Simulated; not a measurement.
All numbers below come from DFT PBE, scalar-relativistic, plane waves, PAW. All cells share a 420 eV cutoff and Γ-centred k meshes spaced at most about 0.3 Å⁻¹ (about 0.25 or finer for metals, 2π included). No spin polarisation.

These are static total energies at zero pressure.

Two relaxed structures of Si2Sn3:

A.

```yaml
crystal:
  lattice:
    - [2.03304, 1.17378, 8.48349]
    - [-2.03304, 1.17378, 8.48349]
    - [0.00000, -2.34756, 8.48349]
  atoms:
    - { symbol: Si, position: [0.39955, 0.39955, 0.39955] }
    - { symbol: Si, position: [0.60045, 0.60045, 0.60045] }
    - { symbol: Sn, position: [0.78816, 0.78816, 0.78816] }
    - { symbol: Sn, position: [0.21184, 0.21184, 0.21184] }
    - { symbol: Sn, position: [0.00000, 0.00000, 0.00000] }
```

B.

```yaml
crystal:
  lattice:
    - [-1.67791, 1.67791, 10.17172]
    - [1.67791, -1.67791, 10.17172]
    - [1.67791, 1.67791, -10.17172]
  atoms:
    - { symbol: Si, position: [0.27175, 0.27175, 0.00000] }
    - { symbol: Si, position: [0.72825, 0.72825, 0.00000] }
    - { symbol: Sn, position: [0.87762, 0.87762, 0.00000] }
    - { symbol: Sn, position: [0.12238, 0.12238, 0.00000] }
    - { symbol: Sn, position: [0.50000, 0.50000, 0.00000] }
```

Question: Which is lower in energy, and by how much?

Answer: A is lower, by 6 meV/atom. A has the tetradymite type, space group R-3m (No. 166), 24.3 Å³/atom and no gap on its mesh; B has space group I4/mmm (No. 139), 22.9 Å³/atom and no gap. Counting Si atoms around Sn (those within 1.25 times the shortest such distance or 1.15 times the sum of covalent radii, 1.27 where that leaves under three; the shortest distance is added where it exceeds 1.18 times the sum of covalent radii; a slash parts the counts of unlike sites), A has Sn 3/6 and B has Sn 5 from 3.0 Å/2+8 from 4.6 Å. The lower one is the more open, so pressure narrows the difference. Even the lower one lies +0.26 eV/atom against the reference forms of the elements (uncorrected), so neither is stable at this level. In A, Si has 6 Sn at 2.74–2.89 Å; Sn on a site of symmetry 3m has 3 Si at 2.74 Å; Sn on a site of symmetry -3m has 6 Si at 2.89 Å. In B, around Si lie 4 Si at 2.53 Å and 5 Sn at 3.04–3.20 Å; Sn on a site of symmetry 4mm is surrounded by 5 Si at 3.04–3.20 Å and 8 Sn at 3.36–3.44 Å; Sn on a site of symmetry 4/mmm is surrounded by 12 Sn at 3.36–3.44 Å. Both come from invented guesses. The lowest form computed isn't among them: it has Si and Sn ordered on diamond sites, space group R-3m (No. 166), 29.6 Å³/atom and lies 102 meV/atom below the best shown.

The k mesh leaves some 4 meV/atom of noise in the energy of each metallic cell. Cells relaxed within their symmetry can be saddle points. Some structure types and database cells were kept out of the candidates from the start, so a known form may be missing.
